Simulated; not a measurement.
# Formulas on structure types

The calculation used DFT PBEsol, scalar-relativistic, plane waves, PAW. All cells share a 420 eV cutoff and Γ-centred k meshes spaced at most 0.3 Å⁻¹ (0.19 for metals, 2π included).

Each formula was placed on the sites of the named type and relaxed at zero pressure without lowering the symmetry. No run is spin-polarised. The smearing is 0.1 eV for metals and 0.01 to 0.02 eV otherwise. Formation energies are uncorrected and refer to the elements' standard structures at the same level.

For metals, differences of a few meV/atom aren't resolved.

```csv
formula,started on type,final group,a or a / b (Å),c (Å),V (Å³/atom),E over elements (eV/atom),gap on mesh (eV)
Nb,beta-tin,I4_1/amd,5.12,2.82,18.5,0.62,0.00
Nb,indium (bct),I4/mmm,2.71,4.86,17.8,0.15,0.00
Nb,beta-tungsten (A15),Pm-3n,5.24,5.24,17.9,0.12,0.00
Nb,fcc,Fm-3m,4.17,4.17,18.1,0.35,0.00
Nb,samarium (9R),R-3m,2.83,23.43,18.0,0.31,0.00
Nb,simple cubic,Pm-3m,2.68,2.68,19.3,1.03,0.00
Nb,alpha-mercury,R-3m,3.13,6.32,17.9,0.28,0.00
```

Cost: 8 timed runs behind this needed 1 s to 3.8 min of wall time each (median 53 s), on 1 to 4 threads (processor not recorded). The program was a development build.
